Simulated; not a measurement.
Theory: DFT PBE, scalar-relativistic, plane waves, PAW. All cells share a 420 eV cutoff and Γ-centred k meshes spaced at most about 0.3 Å⁻¹ (about 0.25 or finer for metals, 2π included). No spin polarisation.

These are static total energies at zero pressure.

Compare these two cells of LuF, each relaxed at this level.

1. Space group Pmmn (No. 59), orthorhombic, a = 3.666 Å, b = 5.105 Å, c = 7.868 Å. Lu on its first site has 4 F at 2.27 Å and 2 F at 2.59 Å; around Lu on its second site lie 2 F at 2.55 Å; around F lie 2 Lu at 2.27 Å, 4 F at 2.54–2.61 Å and 2 Lu at 2.55–2.59 Å.

2. Space group R-3m (No. 166), trigonal, a = 3.648 Å, c = 19.161 Å. Lu has 3 F at 2.38 Å and 1 F at 2.57 Å; F is surrounded by 3 Lu at 2.38 Å, 3 F at 2.57 Å and 1 Lu at 2.57 Å.

Question: Which is lower in energy, and by how much?

Answer: Cell 1 is lower, by 90 meV/atom. Cell 1 has space group Pmmn (No. 59), 18.4 Å³/atom and no gap on its mesh; cell 2 has space group R-3m (No. 166), 18.4 Å³/atom and no gap. Counting F atoms around Lu (those within 1.25 times the shortest such distance or 1.15 times the sum of covalent radii, 1.27 where that leaves under three; a plus sign parts nearer from farther groups; a slash parts the counts of unlike sites), cell 1 has Lu 2/4+2 and cell 2 has Lu 4. Both come from invented guesses.

Cells relaxed within their symmetry can be saddle points.
